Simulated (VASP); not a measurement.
Ni5C2, a slab with vacuum:

```
Ni C
1.0
     2.49200    0.00000    0.00000
    -1.24600    2.15814    0.00000
     0.00000    0.00000   24.13600
Ni C
5 2
Direct
  0.00000 0.00000 0.26931
  0.33333 0.66667 0.35358
  0.66667 0.33333 0.43785
  0.00000 0.00000 0.52212
  0.33333 0.66667 0.60640
  0.33333 0.66667 0.73069
  0.66667 0.33333 0.73069
```

The cell was built by a generator and needn't be a form met in nature.

Base run:

```yaml
Program: VASP 6.6.1
Functional: optB86b-vdW
Potentials_or_basis: VASP PAW PBE potentials, release 64 (Ni, C)
Cutoff: 520 eV
k_mesh: 12 × 12 × 1
Occupations: fermi-dirac, width 0.05 eV
Spin: collinear spin, ferromagnetic start
Starting_moments: "[1.0, 1.0, 1.0, 1.0, 1.0, 0.0, 0.0] μB"
```

Its results: band gap on the k mesh none (metal or under the smearing width); net moment 3.35 μB per cell; site moments Ni +0.68, +0.69, +0.67, +0.66; C -0.00, +0.01 μB; largest force 0.322 eV/Å.

Task: The run is repeated on the same cell with these changes: functional from optB86b-vdW to vdW-DF2. What comes out?

Result: Band gap on the k mesh none (metal or under the smearing width); net moment 3.17 μB per cell; site moments Ni +0.64, +0.65, +0.63, +0.66; C -0.00, +0.01 μB; largest force 0.335 eV/Å.

Caveats: the PAW data sets were made with another functional, which shifts forces and pressure a little.

Wall times with 7 atoms in the input: vdW-DF2 single point, 10 min; optB86b-vdW single point, 10 min. They ran on one MPI rank of AMD EPYC 9R45 (Zen 5). Launch command: `mpirun -np 1 vasp_std > vasp.out`. Each time covers all that its run computed. The hosts were shared with other jobs.
